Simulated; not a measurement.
# Slab bands of 1T-BiTeI, 3 layers, part 2 of 3

Aim: the slab bands of 1T-BiTeI, 3 layers, with their weight on the outer layers.

Plane-wave DFT, PBE-D3(BJ), built-in PAW (the session's first sound run).

So far. Step 2 (Relaxation): The lattice constant a goes from 4.377 to 4.343 Å.

### Step 3. Bands and layer weights

This step: plane-wave DFT, PBE, built-in PAW.

Projections on the atoms tell how each level spreads over the atomic layers. In a slab this thin or layered, weight on the outer layers doesn't make a level a surface state.

The cell differs from the one that the last finished run ended in (c 63.577 → 34.531 Å).

The input, input.yaml:

```yaml
crystal:
  lattice:
    - [4.3433679955, 0.0, 0.0]
    - [-2.1716839977, 3.761467022, 0.0]
    - [0.0, 0.0, 34.5309746532]
  atoms:
    - { symbol: I, position: [0.6666666667, 0.3333333333, 0.246155809] }
    - { symbol: Bi, position: [0.0, 0.0, 0.3064676109] }
    - { symbol: Te, position: [0.3333333333, 0.6666666667, 0.3565335298] }
    - { symbol: I, position: [0.6666666667, 0.3333333333, 0.4449385564] }
    - { symbol: Bi, position: [0.0, 0.0, 0.5051940363] }
    - { symbol: Te, position: [0.3333333333, 0.6666666667, 0.5551469205] }
    - { symbol: I, position: [0.6666666667, 0.3333333333, 0.6435647788] }
    - { symbol: Bi, position: [0.0, 0.0, 0.7038405261] }
    - { symbol: Te, position: [0.3333333333, 0.6666666667, 0.753844191] }
kpoints:
  mp_grid: { grid: [12, 12, 1] }
  band_path:
    path: [[0, 0, 0], [0.5, 0, 0], [0.33333333, 0.33333333, 0], [0, 0, 0]]
    npoints: 24
hamiltonian:
  xc: pbe
scf:
  occupations: { method: fermi_dirac, width: 0.05 }
  convergence: { dr2_threshold: 1.0e-09 }
efield:
  axis: 3
  dipole_correction: true
  ramp_position: 0.97
  ramp_width: 0.06
output:
  fatbands: true
  dos: { projected: true, e_range: [-8, 5] }
  write_potential: true
  write_density: true
  volumetric_format: npy
  elf: true
```

Launch:

```console
> dft run input.yaml --threads 4 --pin off --max-ram 12288MiB --backend cpu --events-out ev --progress --plain --runs-dir out
```

Numbers of over 12 decimals in the logs are rounded to 6 here.

Log:

```text
[...]
Crystal: 9 atoms, lattice volume = 564.148 Å³
Basis set: ecut = 420 eV, 11089 PW (Γ)
Bands: 87, of which v1, the nominal top of the filled ones, is band 72 counted from 1 (71 counted from 0)
Symmetry: 6 space group operations
[...]
k-points: 19 of 144 (time reversal used)
[...]
SCF iter   1: F=—  HF=-80671.472625 eV  |F-HF|=—  |Δ(HF+E_count)|=         —  Δρ=1.47e-3  dr2=8.47e-2  ethr=1.77e-3  p=0.132 e·Å  D=4.23e-2 V/Å  ΔV_dip=-1.46 eV  dr2_dipole=2.98e-2  V_vac-E_F(+/−)=4.08/5.54 eV  ⟨swp⟩=10.4  Hψ=8218  notcnv=0  defer=23
efield: sawtooth ramp at fractional position 0.9700 (set: `efield.ramp_position`, or a place that a band, a saddle search or an elastic batch's reference lends), width 0.0600; the density the first Hamiltonian is built on has a dipole p = 0.132 e·Å; the dipole correction subtracts the counter field D = 4.23e-2 V/Å, which shifts the + side's vacuum level by -1.46 eV against the − side's; the planar-averaged density in the ramp window peaks in size at 1.7e-5 e/Å³
[...]
SCF iter   2: F=—  HF=-80671.484616 eV  |F-HF|=—  |Δ(HF+E_count)|=   1.20e-2  Δρ=1.62e-3  dr2=1.56e-1  ethr=5.88e-5  p=0.046 e·Å  D=1.48e-2 V/Å  ΔV_dip=-0.51 eV  dr2_dipole=1.24e-1  V_vac-E_F(+/−)=4.52/5.04 eV  ⟨swp⟩=3.9  Hψ=3396  notcnv=0  defer=110
[...]
SCF iter  14: F=-80671.464911 eV  HF=-80671.464911 eV  |F-HF|=2.91e-11  |Δ(HF+E_count)|=    0.00e0  Δρ=6.85e-8  dr2=1.25e-10  ethr=1.00e-12  p=0.108 e·Å  D=3.46e-2 V/Å  ΔV_dip=-1.19 eV  dr2_dipole=4.57e-11  V_vac-E_F(+/−)=4.20/5.39 eV  ⟨swp⟩=13.6  Hψ=6680  notcnv=0
SCF 1 converged in 14 iterations: F = -80671.464911 eV  dr2 = 1.25e-10
[...]
NSCF: frozen V_eff on 73 k-points
efield: sawtooth ramp at fractional position 0.9700 (kept from the solve that this one continues, or follows in the run), width 0.0600; the density the first Hamiltonian is built on has a dipole p = 0.108 e·Å; the dipole correction subtracts the counter field D = 3.46e-2 V/Å, which shifts the + side's vacuum level by -1.19 eV against the − side's; the planar-averaged density in the ramp window peaks in size at 1.1e-5 e/Å³
[...]
SCF converged after 14 iterations
Free energy (F): -80671.464911 eV
[...]
Internal energy: -80671.464898 eV  (E = F + TS)
E sigma→0 (E₀):  -80671.464905 eV
Entropy (-TS):   -0.000013 eV (-0.001 meV/atom)
Fermi energy:    2.809088 eV
Dipole field:    D = 0.034560 V/Å  (p = 0.107748 e·Å, saw-weighted, corrected)
Work function:   Φ+ = 4.1949 eV   Φ− = 5.3884 eV
Levels:          The Fermi level and band energies are counted from a zero that moves with the ramp; work functions are not
[...]
--- Band table (eV; the first three rows and the last of 19) ---
  k-point 0: bands = [... 68 lower, 1.6528, 1.8685, 1.8685, 2.1724, 3.1704, 3.6016, 3.7092, 3.7092, ... 11 higher]
  k-point 1: bands = [... 68 lower, 1.6149, 1.8676, 1.9184, 2.3139, 3.3352, 3.7064, 3.8190, 3.8811, ... 11 higher]
  k-point 2: bands = [... 68 lower, 1.4851, 1.8141, 1.8266, 2.2640, 3.4715, 3.9707, 4.0704, 4.2806, ... 11 higher]
  k-point 18: bands = [... 68 lower, 1.1830, 1.2097, 1.3201, 1.7675, 4.0607, 4.5990, 4.7679, 4.9909, ... 11 higher]
```

Elapsed: 4.2 min, on 4 threads of Arm Neoverse V1, shared host; peak memory 2.9 GiB; 17 min of CPU time.

In the SCF lines HF is the Harris–Foulkes energy and dr2 the Hartree energy of the density residual, in eV; the loop may stop once dr2 is under the threshold and the program's other checks hold. Hψ counts applications of the Hamiltonian.

This step gave:

```yaml
dipole_along_the_normal: 0.1077 e·Å
gap_along_the_path: 0.8338 eV
smallest_direct_gap_along_the_path: 0.9676 eV
step_between_the_vacuum_levels: -1.193 eV
ionisation_energy_upper_face: 4.667 eV
electron_affinity_upper_face: 3.834 eV
ionisation_energy_lower_face: 5.861 eV
gap_the_smaller_of_path_and_mesh: 0.8338 eV
```

The density of states has structure finer than the step of the table below, so its rows give means over 0.25 eV, whole bins alone (the curve runs from -8 to 2.36 eV). Peaks (eV: height): -2.880: 17.1, -2.660: 14.1, -2.300: 18.8, -1.710: 18.4, -1.350: 14.9, 1.810: 14.3, 1.970: 17.0.

Table of density of states by energy, zero at the Fermi level of the run, which the smearing sets inside the gap; means over each step:

```csv
energy (eV),density of states (states/eV a cell)
-5.50,0
-5.25,1.16
-5.00,2.45
-4.75,4.18
-4.50,5.02
-4.25,7.57
-4.00,7.85
-3.75,8.69
-3.50,7.73
-3.25,8.06
-3.00,9.81
-2.75,9.82
-2.50,7.66
-2.25,11.8
-2.00,9.38
-1.75,11.5
-1.50,11.1
-1.25,9.18
-1.00,6.87
-0.75,2.26
-0.50,1.22
-0.25,0
0.00,0
0.25,0.00336
0.50,0.408
0.75,1.50
1.00,4.39
1.25,5.51
1.50,8.65
1.75,11.5
2.00,10.1
```

Projected DOS per atom over height of the atomic layer and energy from the Fermi level. Layers: I Bi Te I Bi Te I Bi Te from below.

Ten even steps from '_' (0.00 states/eV) to '@' (2.48 states/eV), each cell a mean:
```
..%%==..%%++..--::
..==....%%==::@@**
__..____==....%%==
______________--..
__________________
__________________
::..==____________
@@..@@==..++______
@@..**%%..##==..++
++..::**..++%%..%%
++::::++..--**..**
++==--++::--++::==
------++----==--::
::--::==--::**--::
__....::--::==--::
______......::--::
__________________
__________________
__________________
__________________
__________________
__________________
```
Columns: height of the atomic layer (Å) from 8.5 to 26.0 (not evenly spaced); rows upwards: energy from the Fermi level (eV) from -7.96 to 2.35.

Shares of the projected weight; 9 atomic layers. The electronic bands at the labelled points (eV, zero at the Fermi level of the run, which the smearing sets inside the gap):

```csv
point,band 69,band 70,band 71,band 72,band 73,band 74,band 75,band 76
Γ,-1.16,-0.94,-0.94,-0.64,0.36,0.79,0.90,0.90
halfway,-1.45,-1.27,-1.07,-0.81,0.79,1.36,1.51,1.80
M,-1.76,-1.69,-1.26,-1.17,0.90,1.43,1.60,1.73
halfway,-1.73,-1.61,-1.35,-1.02,1.41,1.51,1.73,2.03
K,-1.63,-1.60,-1.49,-1.04,1.25,1.79,1.96,2.18
halfway,-1.53,-1.24,-1.12,-0.67,1.08,1.37,1.66,1.76
Γ,-1.16,-0.94,-0.94,-0.64,0.36,0.79,0.90,0.90
```

Of the projections kept (top two layers, bottom two layers, interior), the largest for each band there; the rest of the weight can lie on other orbitals:

```csv
point,band 69,band 70,band 71,band 72,band 73,band 74,band 75,band 76
Γ,interior 0.80,interior 0.58,interior 0.58,interior 0.82,top two layers 0.71,interior 0.80,top two layers 0.90,top two layers 0.90
M,interior 0.90,interior 0.64,bottom two layers 0.57,interior 0.67,top two layers 0.67,interior 0.66,top two layers 0.57,top two layers 0.77
K,interior 0.52,interior 0.78,interior 0.64,interior 0.51,top two layers 0.62,top two layers 0.62,interior 0.59,top two layers 0.68
Γ,interior 0.80,interior 0.58,interior 0.58,interior 0.82,top two layers 0.71,interior 0.80,top two layers 0.90,top two layers 0.90
```

Surface states, by row:

```csv
point,level (eV from the Fermi level),share on the top two layers,share on the bottom two layers
Γ,-2.227,0.02326,0.8178
Γ,-1.915,0.8257,0.0201
Γ,-1.568,0.001027,0.8105
Γ,-1.568,0.001027,0.8105
Γ,0.9001,0.8983,3.04e-4
Γ,0.9001,0.8983,3.04e-4
M,1.727,0.7692,0.005147
```

ELF in the ca plane at fractional y = 0.000, with atoms of Bi within 0.2 Å of it. It is the smooth field of the valence electrons, not physical close to the nuclei.

Ten even steps from '0' (0.00) to '9' (0.77), each cell a mean:
```
00000000000000000000025521254210000000013552
00000000000000000111124554553321100001112455
00000000000000012455432455444555310135543345
00000000000000136899863223346787620258986322
00000000000001257999986211257888731279998521
00000000000001257999996211257888731279999621
00000000000000247899985212357888720269997421
00000000000000024678742334445676410147764234
00000000000000001233223555544333200013322355
00000000000000000000124542354211000000012554
00000000000000000000035523144210000000013551
```
Columns run along c (16.0 Å, from fractional 0.04 to 0.51 of the cell), rows up along a (4.3 Å). Atoms in or near the plane, at fractional coordinates: Bi at (0.31, 0.00), Bi at (0.51, 0.00).

Electrostatic potential energy in the ca plane at fractional y = 0.000, with atoms of Bi within 0.2 Å of it. With pseudopotentials it is smooth inside the atoms' cores, unlike the true potential.

Ten even steps from '0' (-50 eV) to '9' (8 eV), each cell a mean:
```
99999999999999999999997200017899999999998720
99999999999999999999998621258999999999999862
99999999999999999999999877789999999999999987
99999999999999999999999998999999999999999999
99999999999999999998999999999889999999889999
99999999999999999998899999999888999999889999
99999999999999999999999999999989999999999999
99999999999999999999999988889999999999999988
99999999999999999999998754578999999999999875
99999999999999999999997400037999999999999740
99999999999999999999997200016899999999998610
```
Columns run along c (16.0 Å, from fractional 0.04 to 0.51 of the cell; values clipped at the 3rd and 97th percentile), rows up along a (4.3 Å). Atoms in or near the plane, at fractional coordinates: Bi at (0.31, 0.00), Bi at (0.51, 0.00).

Valence density in the ca plane at fractional y = 0.000, with atoms of Bi within 0.2 Å of it. It is the smooth field of the valence electrons, not physical close to the nuclei.

Ten steps, logarithmic in the rise over the least value, from '0' (0.0 e/Å³) to '9' (7.3 e/Å³), each cell a mean:
```
00000000000000012589985311000000001358998531
00000000000000112467764211000000011246776421
00000000000011112234433221100001111223443322
00000000000112222222222222211112222222222222
00000000000123332111112233211112333211112233
00000000000123332111112333211112333211111233
00000000000122322111122232211112232211112223
00000000000112222223332222110011222222332222
00000000000001112345653221100000111234664321
00000000000000012478875211000000011257887421
00000000000000013589996310000000001368998631
```
Columns run along c (16.0 Å, from fractional 0.10 to 0.56 of the cell), rows up along a (4.3 Å). Atoms in or near the plane, at fractional coordinates: Bi at (0.31, 0.00), Bi at (0.51, 0.00).

The gap is 0.83 eV, with the valence edge 4.67 eV and the conduction edge 3.83 eV under the upper vacuum level. Spin-orbit coupling is still left out here.

### Step 4. With spin-orbit coupling

This step: plane-wave DFT, PBE, fully relativistic PAW with spin-orbit coupling.

Heavy atoms split their bands by spin-orbit coupling, so the bands are run again with fully relativistic files.

input.yaml, the sections that differ from step 3:

```yaml
hamiltonian:
  xc: pbe
  pseudopotentials: { kind: paw_fr }
magnetization:
  noncollinear: true
  spin_orbit: true
scf:
  occupations: { method: fermi_dirac, width: 0.05 }
  convergence: { dr2_threshold: 1.0e-08 }
output:
  fatbands: true
  write_potential: true
  write_density: true
  volumetric_format: npy
kpoints:
  mp_grid: { grid: [12, 12, 1] }
  band_path:
    path: [[0, 0, 0], [0.5, 0, 0], [0.33333333, 0.33333333, 0], [0, 0, 0]]
    npoints: 14
# crystal, efield: as in step 3
```

Log:

```text
[...]
non-collinear run that drives no moment, with spin-orbit: no starting moment large enough to seed its density (crystal.atoms[].spin), no starting occupations that ask for one, no magnetisation constraint and no magnetic field, so the semilocal B_xc is pinned to zero
Crystal: 9 atoms, lattice volume = 564.148 Å³
Basis set: ecut = 420 eV, 11089 PW (Γ)
Bands: 174, of which v1, the nominal top of the filled ones, is band 144 counted from 1 (143 counted from 0)
Symmetry: 6 space group operations + 6 with time reversal
[...]
k-points: 19 of 144 (time reversal used)
Projection manifold: j_resolved (fully-relativistic pseudo-atomic orbitals)
[...]
SCF iter   1: F=—  HF=-80814.221103 eV  |F-HF|=—  |Δ(HF+E_count)|=         —  Δρ=1.21e-2  dr2=2.09e0  dr2_m=0.00e0 (ungated)  ethr=1.50e-3  |M|=0.00e0 ∫|m|=0.00e0 μB  |m|>n=0.0e0 m-floor=0.0e0 τ_xc=0.0e0  β_m=0.30  p=-0.000 e·Å  D=-3.73e-6 V/Å  ΔV_dip=0.00 eV  dr2_dipole=1.54e-1  V_vac-E_F(+/−)=5.15/5.15 eV  ⟨swp⟩=7.2  Hψ=21166  notcnv=0  defer=21
[...]
spin=Noncollinear: Resta preconditioning applied to the charge; magnetization (m_x, m_y, m_z) channels mix plain (no charge-response kernel on spin).
SCF iter   2: F=—  HF=-80813.868604 eV  |F-HF|=—  |Δ(HF+E_count)|=   3.52e-1  Δρ=7.81e-3  dr2=6.79e-1  dr2_m=0.00e0 (ungated)  ethr=1.45e-3  |M|=0.00e0 ∫|m|=0.00e0 μB  |m|>n=0.0e0 m-floor=0.0e0 τ_xc=0.0e0  β_m=0.70  p=0.114 e·Å  D=3.65e-2 V/Å  ΔV_dip=-1.26 eV  dr2_dipole=1.07e-1  V_vac-E_F(+/−)=4.65/5.91 eV  ⟨swp⟩=3.2  Hψ=6317  notcnv=0  defer=333
[...]
spin=Noncollinear: LDOS preconditioning applied to the charge; magnetization (m_x, m_y, m_z) channels mix plain (no charge-response kernel on spin).
SCF iter   3: F=—  HF=-80813.906370 eV  |F-HF|=—  |Δ(HF+E_count)|=   3.78e-2  Δρ=4.63e-3  dr2=8.78e-1  dr2_m=0.00e0 (ungated)  ethr=4.71e-4  |M|=0.00e0 ∫|m|=0.00e0 μB  |m|>n=0.0e0 m-floor=0.0e0 τ_xc=0.0e0  β_m=0.61  p=0.078 e·Å  D=2.51e-2 V/Å  ΔV_dip=-0.87 eV  dr2_dipole=1.51e-1  V_vac-E_F(+/−)=4.81/5.68 eV  ⟨swp⟩=5.2  Hψ=5100  notcnv=0  defer=397
[...]
SCF iter  14: F=-80813.799643 eV  HF=-80813.799643 eV  |F-HF|=7.17e-9  |Δ(HF+E_count)|=   2.42e-9  Δρ=4.63e-7  dr2=6.89e-9  dr2_m=0.00e0 (ungated)  ethr=6.94e-12  |M|=0.00e0 ∫|m|=0.00e0 μB  |m|>n=0.0e0 m-floor=0.0e0 τ_xc=0.0e0  p=0.102 e·Å  D=3.27e-2 V/Å  ΔV_dip=-1.13 eV  dr2_dipole=1.48e-9  V_vac-E_F(+/−)=4.54/5.67 eV  ⟨swp⟩=3.2  Hψ=6714  notcnv=0
SCF 1 converged in 14 iterations: F = -80813.799643 eV  dr2 = 6.89e-9
[...]
SCF converged after 14 iterations
Magnetization: |M| = 0.0000 μB,  M = (+0.0000, +0.0000, +0.0000) μB
Absolute magnetization: 0.0000 μB (∫|m|)
  site 0: m = (+0.0000, +0.0000, +0.0000) μB, |m| = 0.0000 μB  (R = 1.34 Å)
  site 1: m = (+0.0000, +0.0000, +0.0000) μB, |m| = 0.0000 μB  (R = 1.26 Å)
  site 2: m = (+0.0000, +0.0000, +0.0000) μB, |m| = 0.0000 μB  (R = 1.26 Å)
  site 3: m = (+0.0000, +0.0000, +0.0000) μB, |m| = 0.0000 μB  (R = 1.34 Å)
  site 4: m = (+0.0000, +0.0000, +0.0000) μB, |m| = 0.0000 μB  (R = 1.26 Å)
  site 5: m = (+0.0000, +0.0000, +0.0000) μB, |m| = 0.0000 μB  (R = 1.26 Å)
  site 6: m = (+0.0000, +0.0000, +0.0000) μB, |m| = 0.0000 μB  (R = 1.34 Å)
  site 7: m = (+0.0000, +0.0000, +0.0000) μB, |m| = 0.0000 μB  (R = 1.26 Å)
  site 8: m = (+0.0000, +0.0000, +0.0000) μB, |m| = 0.0000 μB  (R = 1.26 Å)
Free energy (F): -80813.799643 eV
[...]
Internal energy: -80813.794886 eV  (E = F + TS)
E sigma→0 (E₀):  -80813.797264 eV
Entropy (-TS):   -0.004757 eV (-0.529 meV/atom)
Fermi energy:    2.472777 eV
Dipole field:    D = 0.032715 V/Å  (p = 0.101996 e·Å, saw-weighted, corrected)
Work function:   Φ+ = 4.5363 eV   Φ− = 5.6659 eV
[...]
--- Band table (eV; the first three rows and the last of 19) ---
  k-point 0: bands = [... 140 lower, 2.1121, 2.1121, 2.2031, 2.2031, 2.4959, 2.4959, 2.7671, 2.7671, ... 26 higher]
  k-point 1: bands = [... 140 lower, 1.9705, 2.0665, 2.2944, 2.4041, 2.5193, 2.8013, 2.8737, 3.1072, ... 26 higher]
  k-point 2: bands = [... 140 lower, 1.8822, 1.9028, 2.2717, 2.3161, 2.9449, 2.9744, 3.3603, 3.3888, ... 26 higher]
  k-point 18: bands = [... 140 lower, 1.2548, 1.3056, 1.7717, 1.7804, 3.5390, 3.9712, 4.1943, 4.4254, ... 26 higher]
```

The job ended after 25 min (4 threads; peak memory 7.8 GiB; 1.6 h of CPU time).

This step gave:

* energy at zero smearing: -80813.7973 eV
* work function, upper face: 4.536 eV
* work function, lower face: 5.666 eV
* dipole along the normal: 0.1020 e·Å
* step between the vacuum levels: -1.130 eV

Shares of the projected weight; 9 atomic layers. The electronic bands at the labelled points (eV, zero at the Fermi level):

```csv
point,band 141,band 142,band 143,band 144,band 145,band 146,band 147,band 148
Γ,-0.36,-0.36,-0.27,-0.27,0.02,0.02,0.29,0.29
halfway,-0.76,-0.72,-0.39,-0.38,0.66,0.82,1.13,1.23
M,-1.03,-1.03,-0.65,-0.65,0.93,0.93,1.32,1.32
halfway,-0.99,-0.99,-0.71,-0.69,1.11,1.40,1.50,1.71
K,-1.22,-1.17,-0.70,-0.69,1.07,1.50,1.72,1.95
halfway,-0.75,-0.73,-0.39,-0.39,0.85,1.12,1.21,1.40
Γ,-0.36,-0.36,-0.27,-0.27,0.02,0.02,0.29,0.29
```

Of the projections kept (top two layers, bottom two layers, interior), the largest for each band there; the rest of the weight can lie on other orbitals:

```csv
point,band 141,band 142,band 143,band 144,band 145,band 146,band 147,band 148
Γ,interior 0.64,interior 0.64,interior 0.74,interior 0.74,top two layers 0.63,top two layers 0.63,interior 0.90,interior 0.90
M,bottom two layers 0.48,bottom two layers 0.48,interior 0.61,interior 0.61,top two layers 0.69,top two layers 0.69,interior 0.73,interior 0.73
K,interior 0.73,interior 0.60,interior 0.50,bottom two layers 0.51,top two layers 0.58,top two layers 0.60,interior 0.57,top two layers 0.58
Γ,interior 0.64,interior 0.64,interior 0.74,interior 0.74,top two layers 0.63,top two layers 0.63,interior 0.90,interior 0.90
```

Surface states, by row:

```csv
point,level (eV from the Fermi level),share on the top two layers,share on the bottom two layers
Γ,-1.241,0.7735,0.05059
Γ,-1.241,0.7735,0.05059
Γ,-1.147,0.05923,0.7293
Γ,-1.147,0.05923,0.7293
Γ,-1.029,0.7825,8.25e-4
Γ,-1.029,0.7825,8.25e-4
Γ,-0.8605,0.002969,0.779
Γ,-0.8605,0.002969,0.779
Γ,1.464,0.7983,0.002811
Γ,1.464,0.7983,0.002811
Γ,1.937,0.8762,8.53e-4
Γ,1.937,0.8762,8.53e-4
```

The work function of the upper face is 4.54 eV.

[end of part 2 of 3]

[Logs are printed without paths, hosts, clocks, repeated set-up lines and the standing remarks that a program may print on its own settings, such as how far it seeks lower states.]

[Hosts, paths, dates, database ids (printed as entryN), source tags and the programs' standing remarks are cut or masked in the printed files.]

[Maps of the electrostatic potential energy from the program leave out the sawtooth potential of an applied field or a dipole correction, so their vacuum need not be flat; planar profiles and work functions include it.]

[The density of states shown here was stored with 400 of the rows of the run's finer table, so its peaks can read low, often by over a quarter, or be missed, and its means over a window can be off by a tenth or more.]
